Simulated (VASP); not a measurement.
Wanted: the native input for a VASP 6.6.1 run.

```
Task                   : work function
Functional             : PBE
Potentials or basis    : VASP PAW PBE potentials, release 64 (Si, Ni, H)
Cutoff                 : 520 eV
k mesh                 : 10 × 10 × 1
Occupations            : methfessel-paxton, width 0.1 eV
Spin                   : no spin polarisation
Dipole correction      : yes
Further INCAR settings : ALGO = Normal; EDIFF = 1e-06
```

The structure of Si12Ni2H (an interface model) lies in POSCAR:

```
Si12Ni2H                                
1.0
    3.8668983000      0.0000000000      0.0000000000
   -1.9334491000      3.3488322000      0.0000000000
    0.0000000000      0.0000000000     29.6252887400
  Si              Ni              H             
    12     2     1
Direct
     0.0000000000000000    0.0000000000000000    0.2412643155628998
     0.6666669999999968    0.3333330000000032    0.2669767271081794
     0.6666669999999968    0.3333330000000032    0.3468257964509468
     0.3333330000000032    0.6666669999999968    0.3734584010873906
     0.3333330000000032    0.6666669999999968    0.4534291119683678
     1.0000000000000000    0.0000000000000000    0.4799315061736663
     1.0000000000000000    1.0000000000000000    0.5599559997724703
     0.6666669999999968    0.3333330000000032    0.5880061103205417
     0.3333340000000007    0.6666659999999993    0.6595421835498734
     0.6666669999999968    0.3333330000000032    0.7097131723493518
     0.0000000000000000    0.0000000000000000    0.7660721440310487
     0.3333340000000007    0.6666659999999993    0.8120924509832335
     0.0000000000000000    0.0000000000000000    0.6884353567460018
     0.6666669999999968    0.3333330000000032    0.7896367187020090
     1.0000000000000000    1.0000000000000000    0.1904724051940162
```

The cell was built by a generator and needn't be a form met in nature.

One way to write it, as run:

INCAR

```
SYSTEM = Si12Ni2H
  ALGO = Normal
  DIPOL = 0.5 0.5 0.528
  EDIFF = 1E-6
  ENCUT = 520
  GGA = PE
  IDIPOL = 3
  ISIF = 2
  ISMEAR = 1
  KPAR = 4
  LASPH = .TRUE.
  LCHARG = .TRUE.
  LDIPOL = .TRUE.
  LREAL = .FALSE.
  LVACPOTAV = .TRUE.
  LVHAR = .TRUE.
  LWAVE = .FALSE.
  NELM = 100
  PREC = Accurate
  SIGMA = 0.1
```

KPOINTS

```
k-points
0
G
  10 10 1
  0 0 0
```

Potentials or basis: VASP PAW PBE potentials, release 64 (Si, Ni, H).

The run is started by

```bash
$ cat potpaw_PBE.64/Si/POTCAR potpaw_PBE.64/Ni/POTCAR potpaw_PBE.64/H/POTCAR > POTCAR
$ mpirun -np 4 vasp_std > vasp.out
```

Results of the run:

```yaml
Largest_force: 0.013 eV/Å
Band_gap_on_the_k_mesh: none (metal or under the smearing width)
Work_function_of_the_upper_face: 4.47 eV
Work_function_of_the_lower_face: 4.48 eV
```

It took 5.5 min on 4 MPI ranks on Intel(R) Xeon(R) Platinum 8259CL CPU @ 2.50GHz (Skylake/Cascade Lake), on a shared host, peak memory 0.56 GiB a rank.
